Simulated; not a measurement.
**Al₆NiPd₅: stable or not**

The cell was found from a structure generator's guess, not taken from experiment.

Level of theory: DFT PBE, scalar-relativistic, plane waves, PAW. Settings of the last relaxation (12-atom cell): 420 eV, 10×10×4 k points, Gaussian smearing of 0.10 eV, no spin polarisation.

```cif
data_structure
_symmetry_space_group_name_H-M 'P4/mmm'
_symmetry_Int_Tables_number 123
_cell_length_a 4.2973
_cell_length_b 4.2973
_cell_length_c 9.2150
_cell_angle_alpha 90.000
_cell_angle_beta 90.000
_cell_angle_gamma 90.000
_cell_volume 170.17
loop_
_atom_site_label
_atom_site_type_symbol
_atom_site_symmetry_multiplicity
_atom_site_Wyckoff_symbol
_atom_site_fract_x
_atom_site_fract_y
_atom_site_fract_z
_atom_site_occupancy
Al1 Al 4 i 0.00000 0.50000 0.84077 1
Al2 Al 2 e 0.00000 0.50000 0.50000 1
Ni1 Ni 1 c 0.50000 0.50000 0.00000 1
Pd1 Pd 1 a 0.00000 0.00000 0.00000 1
Pd2 Pd 2 g 0.00000 0.00000 0.33236 1
Pd3 Pd 2 h 0.50000 0.50000 0.32768 1
```

The zero of energy is the elements' standard structures at the same level; no fitted shifts are applied.

**Question.** These tests were run: energy against the elements; phonons on a 2×2×1 q mesh. What do they show?

**Answer.**

| test | result |
| --- | --- |
| energy against the elements | −0.81 eV/atom |
| phonons on a 2×2×1 q mesh | no imaginary mode on the mesh |

It fails none of these tests. Other phases of the system weren't compared here, so this isn't yet thermodynamic stability.

Trial moments died out on the coarse mesh, so the last step has no spin; another magnetic start might hold. The run for the phonons used a 10×10×4 k mesh and Fermi–Dirac smearing of 0.15 eV.

Wall times, where recorded: PBE single point (12 atoms), 31 s; PBE cell relaxation (3 runs, 12 atoms), 1.9 to 2.9 min each; PBE phonon run, 69 min. They ran on 4 threads of AMD EPYC (Zen 3). Launch command: `dft run input.yaml --threads 4 --pin off --max-ram 8192MiB --backend cpu --events-out ev --progress --plain --runs-dir out`. The times give a sense of scale, and aren't a controlled comparison. The hosts were shared with other jobs. The program was a development build.
